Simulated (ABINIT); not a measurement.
Input of an ABINIT 10.8.3 (patched build) run:

Contents of run.abi:

```
# Pseudopotentials
pp_dirpath "./"
pseudos "Si.GGA_PBE-JTH.xml, W.GGA_PBE-JTH.xml"

# Structure
acell 7.8707250402 7.8707250402 7.8707250402
rprim
     0.0000000000     0.7071067812     0.7071067812
     0.7071067812     0.0000000000     0.7071067812
     0.7071067812     0.7071067812     0.0000000000
ntypat 2
znucl 14 74
natom 3
typat 1 1 2
xcart
     1.4725528150     1.4725528150     1.4725528150
     4.4176584450     4.4176584450     4.4176584450
     0.0000000000     0.0000000000     0.0000000000 Angstrom
chkprim 0
chksymtnons 0
tolsym 1.0e-6

# Plane-wave basis
ecut 489.804952 eV
pawecutdg 36.0

# k points
kptopt 1
ngkpt 8 8 8
nshiftk 1
shiftk 0.0 0.0 0.0

# Exchange and correlation
ixc -263267
usekden 1
pawxcdev 0

# Bands and occupations
nband 15
occopt 3
tsmear 0.05 eV

# SCF cycle
nstep 100
tolvrs 1.0e-7

# Output
iomode 3
prtwf 0
prtden 0
prteig 0
prtebands 0
enunit 2
```

Potentials or basis: JTH PAW PBE v2.0.

Launch:

```sh
$ abinit run.abi > log 2>&1
```

Problem. Estimate the band gap on the k mesh.

Solution. None (metal or under the smearing width).

Problem. Predict the pressure.

Solution. -5.4 GPa.

Caveat: the PAW data sets were made with another functional, which shifts forces and pressure a little. Spin-orbit coupling is left out, which matters for the levels of W.

The SCAN single point behind this (3 atoms in its input) took 4.4 min (wall time) on one thread of Arm Neoverse V2. The host was shared, so the time is rough.
